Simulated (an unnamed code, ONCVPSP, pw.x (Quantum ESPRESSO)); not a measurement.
# Co (Z = 27): does the ONCV potential hold in the solid?

cobalt, optimised norm-conserving Vanderbilt (ONCV), made with ONCVPSP 4.0.1.1 (patched build) (PBE, scalar-relativistic). Core [Ar], reference 3d7 4s2. Waves: 4s: rc 2.60 bohr, ncon 4, nbas 9, qcut 2.9 1/bohr, 2 projectors, debl 3.2 Ha; p scattering state at 0.18 Ha: rc 1.95 bohr, ncon 3, nbas 6, qcut 4.7 1/bohr, 2 projectors, debl 2.8 Ha; 3d: rc 1.45 bohr, ncon 5, nbas 10, qcut 12.7 1/bohr, 2 projectors, debl 2.8 Ha. Local part: polynomial inside 1.35 bohr (lpopt 5, dvloc0 0 Ha). Core correction: Teter function fitted to the true core (icmod 2), fcfact 0.4.

Crystal test: bcc Co in pw.x 7.5, no spin, 17³ k-points, Fermi–Dirac smearing 0.01 Ry, cutoffs 155/620 Ry. The reference is all-electron LAPW (unnamed code) with the same functional, mesh and smearing; V0 and B0 come from Birch–Murnaghan fits to the pressures at five volumes. Errors are pseudo minus all-electron; Δ is the rms difference of the E(V) curves that follow from these fits, minima aligned, over ±6 % about the mean V0. Mesh and smearing are coarse, so the numbers serve the comparison and aren't converged zero-temperature values; the lattice is a test structure that the element need not adopt. Spin polarisation and strong correlation are left out, which matters for this element.

| V (Å³/atom) | P all-electron (GPa) | P pseudo (GPa) |
| --- | --- | --- |
| 10.087 | 13.21 | 11.89 |
| 10.353 | 6.01 | 4.78 |
| 10.618 | -0.22 | -1.39 |
| 10.883 | -5.61 | -6.72 |
| 11.149 | -10.27 | -11.34 |

All-electron: a0 = 2.768 Å (V0 = 10.61 Å³/atom), B0 = 232.6 GPa.

Pseudopotential: mean pressure error (GPa): -1.18; a0 (Å): 2.764; a0 error (%): -0.17; B0 error (%): +1.3; Δ (meV/atom): 2.7. The largest radius (2.60 bohr) exceeds half the bond length (2.27 bohr), so the spheres overlap, which is one possible source of error among others.

**Question.** At the middle volume, how do free energy and pressure move when the wave cutoff is lowered (ecutrho kept at four times it)?

**Answer.**

```tsv
cutoff (Ry)	shift of F (meV/atom)	shift of P (GPa)
70	+17118.1	-849.32
93	+2531.1	-231.45
124	+62.4	-11.36
```

The run at the middle volume (165 k-points, 7 iterations) took about 86 s on one core of a shared host (Neoverse-N1, 64 threads, 124 GiB, load 57).
